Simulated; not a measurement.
Theory: DFT PBE, scalar-relativistic, plane waves, PAW. All cells share a 420 eV cutoff and Γ-centred k meshes spaced at most about 0.3 Å⁻¹ (about 0.25 or finer for metals, 2π included). No spin polarisation.

Each guess is relaxed in cell and atoms at zero pressure, on a coarse mesh first where it starts far from rest and then on a converged one. The steps can't lower the symmetry of the start, but it can rise. Energies are static (0 K, no zero-point motion).

Two unrelaxed guesses for Ta₂Mo:

A.

```
Ta Mo
1.0
     4.15596    0.00000    0.00000
     0.00000    4.15596    0.00000
     0.00000    0.00000    2.73776
Ta Mo
2 1
Direct
  0.00000 0.50000 0.50000
  0.50000 0.00000 0.50000
  0.00000 0.00000 0.00000
```

B.

```
Ta Mo
1.0
     0.00000    3.63953    3.63953
     3.63953    0.00000    3.63953
     3.63953    3.63953    0.00000
Ta Mo
4 2
Cartesian
  2.7296 2.7296 4.5494
  2.7296 4.5494 2.7296
  4.5494 4.5494 4.5494
  4.5494 2.7296 2.7296
  1.8198 1.8198 1.8198
  0.0000 0.0000 0.0000
```

**Question.** Which guess leads to the lower structure, and by how much?

**Answer.** B ends lower, by 282 meV/atom. A: P4/mmm at 15.8 Å³/atom → P4/mmm at 20.3 Å³/atom; B: Fd-3m at 16.1 Å³/atom → Fd-3m (cubic Laves (C15) type) at 18.3 Å³/atom. Counting all near atoms (those within 1.25 times the shortest distance at each site; a plus sign parts nearer from farther groups), the end of A has Ta 4+6, Mo 8+2 and the end of B has Ta 6+6, Mo 16. End of A. Conventional cell: a = 4.377 Å, c = 3.172 Å. Around Ta lie 4 Mo at 2.70 Å and 6 Ta at 3.10–3.17 Å; Mo has 8 Ta at 2.70 Å and 2 Mo at 3.17 Å. End of B. Conventional cell: a = 7.600 Å. Ta has 6 Ta at 2.69 Å and 6 Mo at 3.15 Å; around Mo lie 12 Ta at 3.15 Å and 4 Mo at 3.29 Å.

Ends held by symmetry can be saddle points. Neither end is the lowest form computed: that has Ta and Mo ordered on bcc sites, space group I4/mmm (No. 139) and lies 0.54 eV/atom below the better end. Even the lowest of the cells shown lies +0.39 eV/atom against the elements. These runs have no spin–orbit coupling, which can matter for Ta. Some candidate types were left out of the draw beforehand, so a known form may be missing.
